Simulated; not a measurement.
## Te4Mo3 at a changed volume — ⁹⁷Mo nuclear quadrupole resonance

Cell: a diffraction structure from the COD, relaxed with PBE at fixed cell and then changed (volume scaled by 1.06, ions relaxed).

Space group R-3:H (No. 148); a = 10.3786, c = 11.9029 Å, γ = 120.00°.

| site | Wyckoff | site symmetry | x | y | z |
| --- | --- | --- | --- | --- | --- |
| Te1 | 6c | 3. | 0.0000 | 0.0000 | 0.2866 |
| Te3 | 18f | 1 | 0.3022 | 0.3407 | 0.5795 |
| Mo | 18f | 1 | 0.5248 | 0.3481 | 0.4294 |

One atom of each set is listed; the run and its k-mesh use a cell of 14 atoms with edges of 7.19, 7.19, 7.19 Å.

Computed with an electronic-structure code: DFT, PBE, plane waves and PAW, scalar-relativistic, 420 eV cutoff, Γ-centred 5×5×5 k-points, Fermi–Dirac smearing 0.05 eV.

⁹⁷Mo: I = 5/2, Q = 255.0 mb (year-2017 value). Static lattice, zero field.

(1) At which frequencies do the ⁹⁷Mo NQR lines lie?

(2) And for ⁹⁵Mo (I = 5/2, Q = -22.00 mb) on Mo?

Answers

(1) For I = 5/2 and η = 0 the lines are 3|C_Q|/20 and twice that; η pulls their ratio below 2.

```tsv
site	atoms	V_zz (10²¹ V/m²)	C_Q (MHz)	η	line frequencies (MHz)
Mo	6	2.80	17.3	0.27	2.79, 5.10
```

(2) C_Q scales with Q to -1.49 MHz, with lines at 0.241, 0.440 MHz.

The run finds no gap above 0.1 eV (a metal, or nearly one), so the gradients can move by 10 % or more with the k-mesh. Without spin–orbit coupling the gradients at and beside Te can be off by some per cent, at some sites by more.

Cost: the run behind this (14 atoms in its input) took 41 s (wall time) on 4 threads of Intel Xeon 6975P-C (Granite Rapids), with a peak memory of 1.8 GiB. The command was `dft run input.yaml --threads 4 --pin off --max-ram 8192MiB --backend cpu --events-out ev --progress --plain --runs-dir out`. The host was shared, so the time is rough. The program was a development build.
